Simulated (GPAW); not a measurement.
# Si (P6/mmm) in GPAW: settings compared

The runs below take Si through relaxation of cell and atoms, with PBE, LDA, PBEsol.

Everything below comes from runs of GPAW 26.7.0. Logs are shortened: lines on timing, memory, paths and dates and some standing lists are left out, and cuts for length are marked. The log counts tension as positive stress, the text compression.

## 1. The crystal as given

The structure is hexagonal, space group P6/mmm (No. 191). The conventional cell has a = 4.121 Å, b = 4.121 Å, c = 2.655 Å, α = 90.00°, β = 90.00°, γ = 120.00°. Si (site symmetry -6m2) is surrounded by 5 Si at 2.38 to 2.65 Å.

The cell was built by a generator and needn't be a form met in nature.

## 2. Relaxation of cell and atoms, PBE

Contents of run.py:

```python
from ase import Atoms
from ase.filters import FrechetCellFilter
from ase.io import write
from ase.optimize import FIRE
from gpaw import GPAW, PW

atoms = Atoms(['Si', 'Si'],
              cell=[[4.1209498811, 0.0, 0.0],
                    [-2.0604749406, 3.5688472848, 0.0],
                    [0.0, 0.0, 2.65479]],
              scaled_positions=[[0.33333, 0.66667, 0.5],
                                [0.6666633333, 0.3333366667, 0.5]],
              pbc=True)

calc = GPAW(mode=PW(600),
            xc='PBE',
            kpts={'size': (8, 8, 10), 'gamma': True},
            occupations={'name': 'fermi-dirac', 'width': 0.05},
            nbands=11,
            convergence={'density': 1e-05, 'forces': 0.0001},
            maxiter=150,
            txt='gpaw.txt')
atoms.calc = calc
opt = FIRE(FrechetCellFilter(atoms), trajectory='relax.traj', logfile='-')
done = opt.run(fmax=0.05, steps=40)
calc.write('gs.gpw')
write('result.traj', atoms)
print('Converged:', done)
print('Cell:', atoms.cell.cellpar().round(4))
print('Volume:', round(atoms.get_volume(), 4))
print(atoms.get_scaled_positions().round(5))
```

Potentials or basis: GPAW PAW data sets (gpaw-data 1.2.1), pw.

The run is started by

```bash
$ OMP_NUM_THREADS=1 python run.py
```

gpaw.txt:

```text
__  _  _
 | _ |_)|_||  |
 |__||  | ||/\| - 26.7.0

Input parameters:
  mode=PW(ecut=600.0),
  convergence={'density': 1e-05, 'forces': 0.0001},
  kpts=MonkhorstPack(size=(8, 8, 10), gamma=True),
  maxiter=150,
  nbands=11,
  occupations=Occupations(name='fermi-dirac', width=0.05),
  xc=XC(name='PBE')

Diagonalizing LCAO Hamiltonian
Converting LCAO to pw mode

        Si  Si

Atoms  # Å, Bohr magnetons
|   | symbol |         x |        y |        z |    initial magnetic moments |
|---|--------|-----------|----------|----------|-----------------------------|
| 0 |     Si | -0.000021 | 2.379243 | 1.327395 | ( 0.0000,  0.0000,  0.0000) |
| 1 |     Si |  2.060454 | 1.189628 | 1.327395 | ( 0.0000,  0.0000,  0.0000) |

Unit cell  # Å
| periodic |         x |        y |        z |  lengths |     angles |
|----------|-----------|----------|----------|----------|------------|
|      yes |  4.120950 | 0.000000 | 0.000000 | 4.120950 |  90.000000 |
|      yes | -2.060475 | 3.568847 | 0.000000 | 4.120950 |  90.000000 |
|      yes |  0.000000 | 0.000000 | 2.654790 | 2.654790 | 120.000000 |

Number of symmetries: 4
Symmetry operations  # r_c * U_cc + t_c -> r_c
|   | kind |            matrix            |
|---|------|------------------------------|
| 0 |  E   |  1, 0, 0,  0, 1, 0,  0, 0, 1 |
| 1 |  σ   |  1, 0, 0,  0, 1, 0,  0, 0,-1 |
| 2 |  σ   |  0,-1, 0, -1, 0, 0,  0, 0, 1 |
| 3 |  C2  |  0,-1, 0, -1, 0, 0,  0, 0,-1 |
[... 109 lines left out ...]
SCF iterations
|iter     | |      energy | eigst |  dens |force |
|---------|-|-------------|-------|-------|------|
|iter:   1| |  -10.068097 | -0.04 |       |      |
|iter:   2| |  -10.069288 | -2.42 | -0.95 |      |
|iter:   3| |  -10.037209 | -2.60 | -0.97 |      |
|iter:   4| |  -10.036802 | -3.34 | -1.52 |      |
|iter:   5| |  -10.037054c| -5.18 | -2.34 |      |
|iter:   6| |  -10.037069c| -6.55 | -3.10 |      |
|iter:   7| |  -10.037070c| -7.74c| -3.77 |      |
|iter:   8| |  -10.037070c| -8.58c| -4.18 |      |
|iter:   9| |  -10.037070c| -8.08c| -4.76 |      |
|iter:  10| |  -10.037070c| -8.99c| -5.42c|      |
|iter:  11| |  -10.037070c|-10.31c| -6.32c|-5.34c|

Converged in 11 steps
Energy contributions relative to reference atoms: (reference = -15772.688500)

Energy contributions:
  Kinetic:          11.158727
  Coulomb:          -9.442149
  Zero:             -0.026597
  External:          0.000000
  Xc:              -11.723973
  Entropy:          -0.006156
  Spinorbit:         0.000000
  ----------------------------
  Free energy:     -10.040148
  Extrapolated:    -10.037070
[... 29 lines left out ...]
Forces  # eV/Ang
|        x |        y |       z |
|----------|----------|---------|
|  0.00000 | -0.00000 | 0.00000 |  # Si   0
| -0.00000 |  0.00000 | 0.00000 |  # Si   1

Interpolating wave functions to new cell

        Si  Si

Atoms  # Å, Bohr magnetons
|   | symbol |         x |        y |        z |    initial magnetic moments |
|---|--------|-----------|----------|----------|-----------------------------|
| 0 |     Si | -0.000021 | 2.380180 | 1.327080 | ( 0.0000,  0.0000,  0.0000) |
| 1 |     Si |  2.061265 | 1.190096 | 1.327080 | ( 0.0000,  0.0000,  0.0000) |

Unit cell  # Å
| periodic |         x |         y |        z |  lengths |     angles |
|----------|-----------|-----------|----------|----------|------------|
|      yes |  4.122572 | -0.000000 | 0.000000 | 4.122572 |  90.000000 |
|      yes | -2.061286 |  3.570252 | 0.000000 | 4.122572 |  90.000000 |
|      yes |  0.000000 |  0.000000 | 2.654160 | 2.654160 | 120.000000 |

Number of symmetries: 4
Symmetry operations  # r_c * U_cc + t_c -> r_c
|   | kind |            matrix            |
|---|------|------------------------------|
| 0 |  E   |  1, 0, 0,  0, 1, 0,  0, 0, 1 |
| 1 |  σ   |  1, 0, 0,  0, 1, 0,  0, 0,-1 |
| 2 |  σ   |  0,-1, 0, -1, 0, 0,  0, 0, 1 |
| 3 |  C2  |  0,-1, 0, -1, 0, 0,  0, 0,-1 |
[... 101 lines left out ...]
convergence criteria:
- Maximum integral of absolute [dens]ity change: 1e-05 electrons / valence electron
- Maximum change in the atomic [forces] across last 2 cycles: 0.0001 eV/Ang OR
Maximum error relative to the maximum force is below inf
- Maximum [total energy] change in last 3 cyles: 0.0005 eV / valence electron
- Maximum integral of absolute [eigenst]ate change: 4e-08 eV^2 / valence electron
maximum number of iterations: 150

SCF iterations
|iter     | |      energy | eigst |  dens |force |
|---------|-|-------------|-------|-------|------|
|iter:   1| |  -10.037207 | -4.77 |       |      |
|iter:   2| |  -10.037205 | -7.90c| -3.10 |      |
|iter:   3| |  -10.037195c| -6.57 | -3.13 |      |
|iter:   4| |  -10.037195c| -7.74c| -3.90 |      |
|iter:   5| |  -10.037195c| -8.11c| -4.65 |      |
|iter:   6| |  -10.037195c| -8.80c| -5.49c|      |
|iter:   7| |  -10.037195c| -9.79c| -6.24c|-6.94c|

Converged in 7 steps
Energy contributions relative to reference atoms: (reference = -15772.688500)

Energy contributions:
  Kinetic:          11.107859
  Coulomb:          -9.402096
  Zero:             -0.026531
  External:          0.000000
  Xc:              -11.713340
  Entropy:          -0.006174
  Spinorbit:         0.000000
  ----------------------------
  Free energy:     -10.040282
  Extrapolated:    -10.037195
[... 29 lines left out ...]
Forces  # eV/Ang
|        x |        y |       z |
|----------|----------|---------|
| -0.00000 |  0.00000 | 0.00000 |  # Si   0
|  0.00000 | -0.00000 | 0.00000 |  # Si   1

Interpolating wave functions to new cell

        Si  Si

Atoms  # Å, Bohr magnetons
|   | symbol |         x |        y |        z |    initial magnetic moments |
|---|--------|-----------|----------|----------|-----------------------------|
| 0 |     Si | -0.000021 | 2.381892 | 1.326509 | ( 0.0000,  0.0000,  0.0000) |
| 1 |     Si |  2.062748 | 1.190952 | 1.326509 | ( 0.0000,  0.0000,  0.0000) |

Unit cell  # Å
| periodic |         x |         y |        z |  lengths |     angles |
|----------|-----------|-----------|----------|----------|------------|
|      yes |  4.125537 | -0.000000 | 0.000000 | 4.125537 |  90.000000 |
|      yes | -2.062769 |  3.572820 | 0.000000 | 4.125537 |  90.000000 |
|      yes |  0.000000 |  0.000000 | 2.653017 | 2.653017 | 120.000001 |

Number of symmetries: 4
Symmetry operations  # r_c * U_cc + t_c -> r_c
|   | kind |            matrix            |
|---|------|------------------------------|
| 0 |  E   |  1, 0, 0,  0, 1, 0,  0, 0, 1 |
| 1 |  σ   |  1, 0, 0,  0, 1, 0,  0, 0,-1 |
| 2 |  σ   |  0,-1, 0, -1, 0, 0,  0, 0, 1 |
| 3 |  C2  |  0,-1, 0, -1, 0, 0,  0, 0,-1 |
[... 109 lines left out ...]
SCF iterations
|iter     | |      energy | eigst |  dens |force |
|---------|-|-------------|-------|-------|------|
|iter:   1| |  -10.037395 | -4.24 |       |      |
|iter:   2| |  -10.037390 | -7.37 | -2.84 |      |
|iter:   3| |  -10.037357c| -6.05 | -2.87 |      |
|iter:   4| |  -10.037356c| -7.21 | -3.64 |      |
|iter:   5| |  -10.037356c| -7.58c| -4.39 |      |
|iter:   6| |  -10.037356c| -8.28c| -5.24c|      |
|iter:   7| |  -10.037356c| -9.27c| -5.98c|-6.72c|

Converged in 7 steps
Energy contributions relative to reference atoms: (reference = -15772.688500)

Energy contributions:
  Kinetic:          11.015354
  Coulomb:          -9.329291
  Zero:             -0.026417
  External:          0.000000
  Xc:              -11.693895
  Entropy:          -0.006213
  Spinorbit:         0.000000
  ----------------------------
  Free energy:     -10.040462
  Extrapolated:    -10.037356
[... 29 lines left out ...]
Forces  # eV/Ang
|        x |        y |       z |
|----------|----------|---------|
| -0.00000 |  0.00000 | 0.00000 |  # Si   0
|  0.00000 | -0.00000 | 0.00000 |  # Si   1

# Writing to gs.gpw (mode='')
```

stdout:

```text
Step          Energy          fmax
FIRE:    0      -10.040148        0.078686
FIRE:    1      -10.040282        0.065122
FIRE:    2      -10.040462        0.040511
Converged: True
Cell: [  4.1255   4.1255   2.653   90.      90.     120.    ]
Volume: 39.1049
[[0.33333 0.66667 0.5    ]
 [0.66666 0.33334 0.5    ]]
```

It took 34 s on 1 thread of Intel Xeon 6975P-C (Granite Rapids), shared host; peak memory 0.22 GiB.

Results:

- Free energy: -10.0405 eV
- Relaxed volume: 19.55 Å³/atom
- Relaxed cell: a = 4.126 Å, b = 4.126 Å, c = 2.653 Å, α = 90.00°, β = 90.00°, γ = 120.00°
- Space group after relaxing (to 0.05 Å): P6/mmm (No. 191)
- Energy gained by relaxing: 0.1 meV/atom
- Ionic steps: 3
- Pressure after relaxing: 0.2 GPa
- Band gap on the k mesh: none (metal or under the smearing width)

Stress tensor (GPa, compression positive):
```
 0.33  0.00  0.00
 0.00  0.33  0.00
 0.00  0.00 -0.19
```

The path:
```tsv
step	energy change (eV)	largest force (eV/Å)	pressure (GPa)	volume (Å³)
1	0.0000	0.0000	0.30	39.04
2	-0.0001	0.0000	0.25	39.07
3	-0.0003	0.0000	0.16	39.10
```

Final structure:
```cif
data_structure
_symmetry_space_group_name_H-M 'P 1'
_symmetry_Int_Tables_number 1
_cell_length_a 4.1255
_cell_length_b 4.1255
_cell_length_c 2.6530
_cell_angle_alpha 90.000
_cell_angle_beta 90.000
_cell_angle_gamma 120.000
_cell_volume 39.10
loop_
_atom_site_label
_atom_site_type_symbol
_atom_site_fract_x
_atom_site_fract_y
_atom_site_fract_z
_atom_site_occupancy
Si1 Si 0.33333 0.66667 0.50000 1
Si2 Si 0.66666 0.33334 0.50000 1
```

Levels at points of the mesh, in eV from the Fermi level:
```tsv
k point	band 2	band 3	band 4	band 5	band 6	band 7
(0.00, 0.00, 0.00)	-2.86	-2.86	-2.76	1.26	1.26	5.59
(0.00, 0.00, 0.50)	-5.87	-0.15	-0.15	1.21	3.15	4.31
(0.50, 0.00, 0.00)	-8.78	-4.04	-1.29	6.16	7.06	7.13
(0.50, 0.00, 0.50)	-4.97	-4.23	-2.58	-1.18	2.90	3.92
(0.50, 0.50, 0.00)	-8.78	-4.04	-1.29	6.16	7.06	7.13
(0.50, 0.50, 0.50)	-4.97	-4.23	-2.58	-1.18	2.90	3.92
```

Caveat: the real-space grid changes only in steps as the cell moves.

## 3. Relaxation of cell and atoms, LDA

Contents of run.py:

```python
from ase.filters import FrechetCellFilter
from ase.io import read, write
from ase.optimize import LBFGS
from gpaw import GPAW, PW

atoms = read('Si.xyz')

calc = GPAW(mode=PW(600),
            xc='LDA',
            kpts={'size': (8, 8, 10), 'gamma': True},
            occupations={'name': 'fermi-dirac', 'width': 0.05},
            nbands=11,
            convergence={'density': 1e-05, 'forces': 0.0001},
            maxiter=150,
            txt='gpaw.txt')
atoms.calc = calc
opt = LBFGS(FrechetCellFilter(atoms), trajectory='relax.traj', logfile='-')
done = opt.run(fmax=0.01, steps=100)
calc.write('gs.gpw')
write('result.traj', atoms)
print('Converged:', done)
print('Cell:', atoms.cell.cellpar().round(4))
print('Volume:', round(atoms.get_volume(), 4))
print(atoms.get_scaled_positions().round(5))
```

Contents of Si.xyz:

```xyz
2
Lattice="4.1209498811 0.0000000000 0.0000000000 -2.0604749406 3.5688472848 0.0000000000 0.0000000000 0.0000000000 2.6547900000" Properties=species:S:1:pos:R:3 pbc="T T T"
Si    -0.0000206048      2.3792434194      1.3273950000
Si     2.0604543356      1.1896276579      1.3273950000
```

Potentials or basis: the program's PAW data sets (release 1.2.1) made for this functional, pw.

The run is started by

```bash
$ OMP_NUM_THREADS=1 python run.py
```

It took 61 s on 1 thread of Intel Xeon 6975P-C (Granite Rapids), shared host; peak memory 0.29 GiB.

Results (log left out):

- Free energy: -11.1767 eV
- Relaxed volume: 18.84 Å³/atom
- Relaxed cell: a = 4.077 Å, b = 4.077 Å, c = 2.618 Å, α = 90.00°, β = 90.00°, γ = 120.00°
- Space group after relaxing (to 0.05 Å): P6/mmm (No. 191)
- Energy gained by relaxing: 6.6 meV/atom
- Ionic steps: 6
- Pressure after relaxing: 0.0 GPa
- Band gap on the k mesh: none (metal or under the smearing width)

Step by step:
| step | energy change (eV) | largest force (eV/Å) | pressure (GPa) | volume (Å³) |
| --- | --- | --- | --- | --- |
| 1 | 0.0000 | 0.0000 | -2.96 | 39.04 |
| 2 | -0.0050 | 0.0000 | -2.35 | 38.74 |
| 3 | -0.0132 | 0.0000 | 0.12 | 37.63 |
| 4 | -0.0132 | 0.0000 | 0.01 | 37.68 |
| 5 | -0.0132 | 0.0000 | -0.01 | 37.68 |
| 6 | -0.0132 | 0.0000 | -0.01 | 37.68 |

Final structure:
```yaml
crystal:
  lattice:
    - [4.07701, 0.00000, 0.00000]
    - [-2.03850, 3.53079, 0.00000]
    - [0.00000, 0.00000, 2.61771]
  atoms:
    - { symbol: Si, position: [0.33333, 0.66667, 0.50000] }
    - { symbol: Si, position: [0.66666, 0.33334, 0.50000] }
```

Levels at points of the mesh, in eV from the Fermi level:
| k point | band 2 | band 3 | band 4 | band 5 | band 6 | band 7 |
| --- | --- | --- | --- | --- | --- | --- |
| (0.00, 0.00, 0.00) | -2.89 | -2.89 | -2.68 | 1.23 | 1.23 | 5.48 |
| (0.00, 0.00, 0.50) | -6.03 | -0.07 | -0.07 | 1.27 | 3.52 | 4.41 |
| (0.50, 0.00, 0.00) | -8.91 | -4.11 | -1.38 | 6.30 | 7.11 | 7.30 |
| (0.50, 0.00, 0.50) | -4.94 | -4.34 | -2.66 | -1.12 | 3.01 | 3.89 |
| (0.50, 0.50, 0.00) | -8.91 | -4.11 | -1.38 | 6.30 | 7.11 | 7.30 |
| (0.50, 0.50, 0.50) | -4.94 | -4.34 | -2.66 | -1.12 | 3.01 | 3.89 |

Caveat: the real-space grid changes only in steps as the cell moves.

(Part 1 of 2 ends here.)
